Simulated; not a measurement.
YbS: strain and displacement

```
CELL_PARAMETERS angstrom
0.00000 2.79035 2.79035
2.79035 0.00000 2.79035
2.79035 2.79035 0.00000
ATOMIC_POSITIONS crystal
Yb 0.00000 0.00000 0.00000
S 0.50000 0.50000 0.50000
```

Atoms are numbered in the order listed.

The cell was built from the rocksalt type and relaxed in the same program, and has space group Fm-3m; it needn't be a known or the stable phase.

Where the f shell is localised, expect the real compound to differ from this run without U.

Spin–orbit coupling is left out, though it moves levels of the heavy atoms by tenths of an eV or more.

Theory: DFT, PBE, PAW with the program's default frozen-core files, scalar-relativistic.

Sampling and basis: a Γ-centred 13×13×13 k mesh, Fermi–Dirac smearing of 0.08 eV, cutoff 420 eV, no spin polarisation.

The unchanged cell is at 0.03 GPa.

In a metal, stresses and small energies carry noise from the k mesh.

x, y and z are the Cartesian axes of the cell as listed; fractional coordinates follow a strain, and an engineering shear is twice the off-diagonal strain component.

**Question.** One change gave: energy change +3.6 meV/atom; stress change (xx, yy, zz, yz, xz, xy) -1.09, -1.09, 2.45, 0.00, 0.00, 0.00 GPa, compression positive. Which change was it?
A. z strained by -1.5 % at fixed volume
B. xy engineering shear strain of +1 %
C. atom 2 (S) moved by (0.0849, 0.0849, 0.0000) Å

**Answer.** A. For xy engineering shear strain of +1 %: energy change +0.3 meV/atom; stress change (xx, yy, zz, yz, xz, xy) 0.00, 0.00, 0.00, 0.00, 0.00, -0.38 GPa, compression positive. For atom 2 (S) moved by (0.0849, 0.0849, 0.0000) Å: energy change +17.0 meV/atom; stress change (xx, yy, zz, yz, xz, xy) 0.71, 0.71, -0.05, 0.00, 0.00, -0.16 GPa, compression positive; change of the force on S2 (-0.402, -0.402, 0.000) eV/Å.

**Question.** What force constant does this one finite step give for S2 along its displacement (all its periodic images move with it)?

**Answer.** k = −ΔF·u/|u|² = 4.74 eV/Å², so the force pulls the atom back.

Timing: 4 timed runs behind this (inputs of 2 atoms) took 13 to 41 s of wall time each, on one thread of Arm Neoverse V1 (where recorded). Some hosts were shared, so the times are rough. The program was a development build.
